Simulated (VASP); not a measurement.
# Mg2Ge in VASP: one cell, several levels of theory

What does VASP give for Mg2Ge (antifluorite), the cell held fixed? Runs: PBE, r2SCAN. The results are then set beside those of the unnamed code for the same cell.

Code: VASP 6.6.1. PAW datasets, plane waves. (Simulation; spin polarisation is off.)

### Step 1. The cell

The cell comes from an earlier relaxation with r2SCAN in another program.

The symmetry is Fm-3m (No. 225, cubic); conventional cell a = 6.366 Å, 21.50 Å³ an atom. Around Ge lie 8 Mg at 2.76 Å; around Mg lie 4 Ge at 2.76 Å.

Coordinates:

Space group Fm-3m (No. 225). a = 6.366 Å, b = 6.366 Å, c = 6.366 Å, α = 90.00°, β = 90.00°, γ = 90.00°
```
atom  site  symmetry       x       y       z
  Ge    4a      m-3m  0.0000  0.0000  0.0000
  Mg    8c      -43m  0.2500  0.7500  0.7500
```

### Step 2. PBE

The input, INCAR:

```
ENCUT = 520.000000
SIGMA = 0.020000
EDIFF = 1.00e-07
GGA = PE
PREC = Accurate
IBRION = -1
ISIF = 2
ISMEAR = -1
NBANDS = 16
NELM = 120
NSW = 0
LASPH = .TRUE.
LCHARG = .FALSE.
LWAVE = .FALSE.
LREAL = .FALSE.
```

The input, KPOINTS:

```
KPOINTS created by Atomic Simulation Environment
0
Gamma
8 8 8
0 0 0
```

The input, KPOINTS_OPT:

```
special points
7
Reciprocal
0.0000000000 0.0000000000 0.0000000000 1
0.5000000000 0.0000000000 0.5000000000 1
0.6250000000 0.2500000000 0.6250000000 1
0.3750000000 0.3750000000 0.7500000000 1
0.5000000000 0.5000000000 0.5000000000 1
0.5000000000 0.2500000000 0.7500000000 1
0.0000000000 0.5000000000 0.5000000000 1
```

The input, POSCAR:

```
Ge Mg
 1.0000000000000000
     0.0000000000000000    3.1831012375449625    3.1831012375449625
     3.1831012375449625   -0.0000000000000000    3.1831012375449625
     3.1831012375449625    3.1831012375449625   -0.0000000000000000
 Ge  Mg
   1   2
Cartesian
 -0.0000000000000000  0.0000000000000000  0.0000000000000000
  1.5915506187724813  1.5915506187724813  1.5915506187724813
  4.7746518563174440  4.7746518563174440  4.7746518563174440
```

The run uses the recommended PBE PAW datasets (18 valence electrons a neutral cell).

Launch:

```
$ mpirun -np 1 vasp_std
```

Printed to the terminal (iteration lines stand in OSZICAR):

```text
POSCAR found type information on POSCAR GeMg
 POSCAR found :  2 types and       3 ions
 LDA part: xc-table for (Slater+PW92), standard interpolation
 POSCAR, INCAR and KPOINTS ok, starting setup
 FFT: planning ... GRIDC
 FFT: planning ... GRID_SOFT
 FFT: planning ... GRID
 WAVECAR not read
 entering main loop
 Start KPOINTS_OPT (optional k-point list driver)
k-point batch [1-7\7]
```

OSZICAR:

```text
N       E                     dE             d eps       ncg     rms          rms(c)
DAV:   1     0.874899145446E+02    0.87490E+02   -0.88856E+03   984   0.192E+03
DAV:   2     0.290286692871E+01   -0.84587E+02   -0.81442E+02  1000   0.429E+02
DAV:   3    -0.849721878988E+01   -0.11400E+02   -0.11358E+02  1168   0.886E+01
DAV:   4    -0.882353829157E+01   -0.32632E+00   -0.32628E+00  1104   0.158E+01
DAV:   5    -0.883045500531E+01   -0.69167E-02   -0.69166E-02  1216   0.246E+00    0.326E+00
DAV:   6    -0.843268580272E+01    0.39777E+00   -0.44369E-01  1144   0.353E+00    0.170E+00
DAV:   7    -0.835126646814E+01    0.81419E-01   -0.24903E-01  1128   0.307E+00    0.542E-01
DAV:   8    -0.835232997145E+01   -0.10635E-02   -0.19861E-02  1208   0.202E+00    0.125E-01
DAV:   9    -0.835216725945E+01    0.16271E-03   -0.16015E-03  1208   0.662E-01    0.308E-02
DAV:  10    -0.835218735110E+01   -0.20092E-04   -0.88931E-05  1072   0.604E-02    0.112E-02
DAV:  11    -0.835219494640E+01   -0.75953E-05   -0.16085E-05  1016   0.321E-02    0.408E-03
DAV:  12    -0.835219507144E+01   -0.12504E-06   -0.17581E-06  1240   0.135E-02    0.109E-03
DAV:  13    -0.835219498071E+01    0.90726E-07   -0.16951E-07  1016   0.269E-03
   1 F= -.83521950E+01 E0= -.83521626E+01  d E =-.647611E-04
       N       E                     dE             ncg
DAV:   1     0.166873409542E+01   -0.44974E+04      224
DAV:   2    -0.566354414178E+03   -0.56802E+03      224
DAV:   3    -0.641830552768E+03   -0.75476E+02      280
DAV:   4    -0.643865987047E+03   -0.20354E+01      320
DAV:   5    -0.643911252676E+03   -0.45266E-01      264
DAV:   6    -0.643913015426E+03   -0.17628E-02      320
DAV:   7    -0.643913120604E+03   -0.10518E-03      320
DAV:   8    -0.643913122746E+03   -0.21414E-05      296
DAV:   9    -0.643913122878E+03   -0.13265E-06      256
DAV:  10    -0.643913122882E+03   -0.40429E-08      232
```

The lines after F= are the extra pass for the points of KPOINTS_OPT, at fixed density; their E is not a total energy.

OUTCAR, selected sections:

```text
k-points           NKPTS =     29   k-points in BZ     NKDIM =     29   number of bands    NBANDS=     16

   NELECT =      18.0000    total number of electrons

   dimension x,y,z NGX =    36 NGY =   36 NGZ =   36
   dimension x,y,z NGXF=    72 NGYF=   72 NGZF=   72

  energy-cutoff  :      520.00
  volume of cell :       64.50
      direct lattice vectors                 reciprocal lattice vectors
     0.000000000  3.183101238  3.183101238    -0.157079515  0.157079515  0.157079515
     3.183101238  0.000000000  3.183101238     0.157079515 -0.157079515  0.157079515
     3.183101238  3.183101238  0.000000000     0.157079515  0.157079515 -0.157079515

 k-points in reciprocal lattice and weights: KPOINTS created by Atomic Simulation Env
   0.00000000  0.00000000  0.00000000       0.002
   0.12500000  0.00000000  0.00000000       0.016
   0.25000000  0.00000000  0.00000000       0.016
   0.37500000  0.00000000  0.00000000       0.016
   0.50000000  0.00000000  0.00000000       0.008
   0.12500000  0.12500000  0.00000000       0.012
   0.25000000  0.12500000  0.00000000       0.047
   0.37500000  0.12500000  0.00000000       0.047
[... 21 more k-points ...]

 E-fermi :   3.6460

 k-point     1 :       0.0000    0.0000    0.0000
  band No.  band energies     occupation
      1     -20.1122      2.00000
      2     -20.1122      2.00000
      3     -20.1122      2.00000
      4     -20.0938      2.00000
      5     -20.0938      2.00000
      6      -6.2049      2.00000
      7       3.5767      1.93941
      8       3.5767      1.93940
      9       3.5767      1.93940
     10       4.6646      0.00000
     11       6.4150      0.00000
     12       6.4150      0.00000
     13       6.4150      0.00000
     14       9.6980      0.00000
     15       9.6980      0.00000
     16       9.7947      0.00000

 k-point     2 :       0.1250    0.0000    0.0000
  band No.  band energies     occupation
      1     -20.1121      2.00000
      2     -20.1120      2.00000
      3     -20.1120      2.00000
      4     -20.0937      2.00000
      5     -20.0937      2.00000
      6      -6.0742      2.00000
      7       2.2328      2.00000
      8       3.4188      1.99998
      9       3.4188      1.99998
     10       5.2604      0.00000
     11       6.6934      0.00000
     12       6.6934      0.00000
     13       6.9004      0.00000
     14       8.9002      0.00000
     15       8.9002      0.00000
     16      10.1118      0.00000

 k-point     3 :       0.2500    0.0000    0.0000
  band No.  band energies     occupation
      1     -20.1121      2.00000
      2     -20.1116      2.00000
      3     -20.1116      2.00000
      4     -20.0937      2.00000
      5     -20.0937      2.00000
      6      -5.7086      2.00000
      7       0.5658      2.00000
      8       3.1299      2.00000
      9       3.1299      2.00000
     10       5.0142      0.00000
     11       6.8487      0.00000
     12       6.8487      0.00000
     13       8.3968      0.00000
     14       8.8699      0.00000
     15       8.8699      0.00000
     16       9.5184      0.00000

 k-point     4 :       0.3750    0.0000    0.0000
  band No.  band energies     occupation
      1     -20.1120      2.00000
      2     -20.1112      2.00000
      3     -20.1112      2.00000
      4     -20.0936      2.00000
      5     -20.0936      2.00000
      6      -5.2251      2.00000
      7      -0.7489      2.00000
      8       2.9145      2.00000
      9       2.9145      2.00000
     10       4.7228      0.00000
     11       6.5096      0.00000
     12       6.5096      0.00000
     13       8.6030      0.00000
     14      10.1434      0.00000
     15      10.1434      0.00000
     16      10.6168      0.00000

 k-point     5 :       0.5000    0.0000    0.0000
  band No.  band energies     occupation
      1     -20.1120      2.00000
      2     -20.1110      2.00000
      3     -20.1110      2.00000
      4     -20.0935      2.00000
      5     -20.0935      2.00000
      6      -4.9581      2.00000
      7      -1.2990      2.00000
      8       2.8389      2.00000
      9       2.8389      2.00000
     10       4.6179      0.00000
     11       6.3458      0.00000
     12       6.3458      0.00000
     13       8.4341      0.00000
     14      11.6666      0.00000
     15      11.6666      0.00000
     16      12.0005      0.00000

 k-point     6 :       0.1250    0.1250    0.0000
  band No.  band energies     occupation
      1     -20.1123      2.00000
      2     -20.1118      2.00000
      3     -20.1118      2.00000
      4     -20.0939      2.00000
      5     -20.0936      2.00000
      6      -6.0305      2.00000
      7       2.3213      2.00000
      8       3.0618      2.00000
      9       3.0618      2.00000
     10       5.8467      0.00000
     11       5.9498      0.00000
     12       7.2037      0.00000
     13       7.2037      0.00000
     14       7.9571      0.00000
     15       9.9148      0.00000
     16      10.7342      0.00000

 k-point     7 :       0.2500    0.1250    0.0000
  band No.  band energies     occupation
      1     -20.1124      2.00000
      2     -20.1115      2.00000
      3     -20.1114      2.00000
      4     -20.0939      2.00000
      5     -20.0934      2.00000
      6      -5.7417      2.00000
      7       1.0448      2.00000
      8       2.7062      2.00000
      9       2.7263      2.00000
     10       5.6526      0.00000
     11       6.3616      0.00000
     12       6.9934      0.00000
     13       7.6728      0.00000
     14       8.8831      0.00000
     15       9.7895      0.00000
     16      10.5621      0.00000

 k-point     8 :       0.3750    0.1250    0.0000
  band No.  band energies     occupation
      1     -20.1122      2.00000
      2     -20.1112      2.00000
      3     -20.1110      2.00000
      4     -20.0938      2.00000
      5     -20.0934      2.00000
      6      -5.2862      2.00000
      7      -0.2972      2.00000
      8       2.2788      2.00000
      9       2.5230      2.00000
     10       5.3427      0.00000
     11       6.4774      0.00000
     12       7.3580      0.00000
     13       7.5878      0.00000
     14       9.8710      0.00000
     15      10.7761      0.00000
     16      10.8861      0.00000

[... the tables of k-points 9 to 29 left out ...]

  Total        0.4813434      0.4813434      0.4813434      0.0000000      0.0000000      0.0000000
  in kB       11.9559547     11.9559547     11.9559547      0.0000000      0.0000000      0.0000000
  external PRESSURE =      11.9559547 kB  Pullay stress =       0.0000000 kB

 POSITION                                       TOTAL-FORCE (eV/Angst)
 -----------------------------------------------------------------------------------
      0.00000      0.00000      0.00000        -0.000000     -0.000000     -0.000000
      1.59155      1.59155      1.59155         0.000000      0.000000      0.000000
      4.77465      4.77465      4.77465        -0.000000     -0.000000     -0.000000
 -----------------------------------------------------------------------------------
    total drift:                               -0.000000      0.000000      0.000000

  FREE ENERGIE OF THE ION-ELECTRON SYSTEM (eV)
  ---------------------------------------------------
  free  energy   TOTEN  =        -8.3521949807 eV

  energy  without entropy=       -8.3521302196  energy(sigma->0) =       -8.35216260
```

Hardware: 1 MPI rank of Intel Xeon Platinum 8488C, shared host.

The levels at the points of KPOINTS_OPT are read from vasprun.xml.

Band energies at the special points (eV, zero at the top of v, the last band that the electrons fill by count):

```tsv
point	v−1	v	c	c+1
Γ	0.00	0.00	1.09	2.84
X	-2.02	-2.02	0.14	0.57
U	-3.53	-1.69	0.72	3.15
K	-3.53	-1.69	0.72	3.15
L	-0.74	-0.74	1.04	2.77
W	-3.69	-2.72	2.78	3.76
```

Gap with PBE: 0.14 eV, valence top at Γ, conduction bottom at (0.50, 0.50, 0.00). Least direct gap: 1.09 eV. Pressure: 1.20 GPa; the forces vanish within 0.01 eV/Å.

[end of part 1 of 2]
